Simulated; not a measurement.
Level of theory: DFT PBE, scalar-relativistic, plane waves, PAW. All cells share a 420 eV cutoff and Γ-centred k meshes spaced at most about 0.3 Å⁻¹ (about 0.25 or finer for metals, 2π included). Collinear spin in cells that started with moments and kept them past the coarse steps, no spin elsewhere.

Temperature and zero-point effects are left out.

Two forms of PbAuCl3 were relaxed alike.

A. (no spin)

```
CELL_PARAMETERS angstrom
6.04944 0.00000 0.00000
-3.02472 5.23897 0.00000
0.00000 0.00000 5.43685
ATOMIC_POSITIONS crystal
Pb 0.00000 0.00000 0.50000
Au 0.00000 0.00000 0.00000
Cl 0.50000 0.00000 0.50000
Cl 0.00000 0.50000 0.50000
Cl 0.50000 0.50000 0.50000
```

B. (site moments Cl 0.4 (×3) μB)

```
CELL_PARAMETERS angstrom
6.10115 0.00000 0.00000
-3.05057 5.28375 0.00000
0.00000 0.00000 5.32205
ATOMIC_POSITIONS crystal
Pb 0.00000 0.00000 0.50000
Au 0.00000 0.00000 0.00000
Cl 0.50000 0.00000 0.00000
Cl 0.00000 0.50000 0.00000
Cl 0.50000 0.50000 0.00000
```

Task: Which is lower in energy, and by how much?

Result: A is lower, by 252 meV/atom. A has space group P6/mmm (No. 191), 34.5 Å³/atom and no gap on its mesh; B has space group P6/mmm (No. 191), 34.3 Å³/atom and no gap. Counting Cl atoms around Au and Pb (those within 1.25 times the shortest such distance or 1.15 times the sum of covalent radii; the shortest distance is added where it is long for a bond), A has Pb 6 from 3.0 Å, Au 12 from 4.1 Å and B has Pb 12 from 4.0 Å, Au 6 from 3.1 Å. Their magnetic states differ too. Both come from invented guesses. A third cell relaxed alike, in Pm-3m, lies 0.33 eV/atom below the lower of the two.

These runs have no spin–orbit coupling, which can matter for Au and Pb. Another magnetic order may lie lower. Cells relaxed within their symmetry can be saddle points.

Run times: 3 of the runs behind this (PBE cell relaxation; inputs of 5 atoms) took 32 s to 1.8 min of wall time each, on one thread of Arm Neoverse V1. Launch command: `dft run input.yaml --threads 1 --pin off --max-ram 2560MiB --backend cpu --events-out ev --progress --plain --runs-dir out`. The hosts were shared, so the times are rough. The program was a development build.
